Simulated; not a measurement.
SnI2 (fluorite), relaxed with r2SCAN: 4 runs in a PAW code, each a calculation of independent-particle optics. It is cubic, Fm-3m (No. 225); conventional cell a = 7.829 Å, 39.99 Å³ an atom. Sn has 8 I at 3.39 Å; I has 4 Sn at 3.39 Å. (Calculated; spin-unpolarised; the phase may be known or hypothetical.)

```yaml
crystal:
  lattice:
    - [0.00000, 3.91440, 3.91440]
    - [3.91440, 0.00000, 3.91440]
    - [3.91440, 3.91440, 0.00000]
  atoms:
    - { symbol: Sn, position: [0.00000, 0.00000, 0.00000] }
    - { symbol: I, position: [0.25000, 0.25000, 0.25000] }
    - { symbol: I, position: [0.75000, 0.75000, 0.75000] }
```

On meshes this coarse, single peaks can be features of the mesh. No local fields, no excitons; the zone sum runs over the cells of the mesh, and ε∞ includes the bands left out of the spectrum. Up to four peaks are listed, those above 15 % of the tallest and inside the complete range; the four can differ from row to row. Rows marked drawn have settings drawn at random (some not listed).

```tsv
functional	k mesh	broadening (eV)	scissors (eV)	range (eV)	settings	direct gap on the mesh before scissors (eV)	ε∞ xx	ε∞ yy	ε∞ zz	complete up to (eV)	tallest peaks of mean ε₂ (eV)
r2SCAN	4×4×4	0.1	0.00	0–13	chosen	2.12	7.92	7.92	7.92	13.0	3.65 4.15 4.35 5.05
PBE	4×4×4	0.1	0.75 (to HSE06)	0–13	chosen	1.72	7.74	7.74	7.74	13.0	3.40 4.05 4.55 4.80
r2SCAN	4×4×4	0.25	2.50	0–20	drawn	2.12	5.46	5.46	5.46	20.0	6.60 11.00
```

Q: Estimate from these rows what the further settings give.
```
functional  k mesh  broadening (eV)  scissors (eV)  range (eV)  settings
       PBE   4×4×4              0.1           0.00        0–13    chosen
```

A:
```json
{"functional": "PBE", "k mesh": "4×4×4", "broadening (eV)": "0.1", "scissors (eV)": "0.00", "range (eV)": "0–13", "settings": "chosen", "direct gap on the mesh before scissors (eV)": "1.72", "ε∞ xx": "9.05", "ε∞ yy": "9.05", "ε∞ zz": "9.05", "complete up to (eV)": "13.0", "tallest peaks of mean ε₂ (eV)": "2.65 3.30 3.80 4.10"}
```

The fundamental gap is indirect (1.44 eV with PBE on 4×4×4); the table holds the direct one.

No spin-orbit coupling is included; it can move band edges with weight on the heavy atoms by tenths of an eV.

Time and hardware: 4 timed runs behind this (inputs of 3 atoms) took 5.8 to 17 s of wall time each, on 4 threads of Arm Neoverse V1. Launch command: `dft run input.yaml --threads 4 --pin off --max-ram 3686MiB --backend cpu --events-out ev --progress --plain --runs-dir out`. The hosts were shared, so the times are rough. The program was a development build.
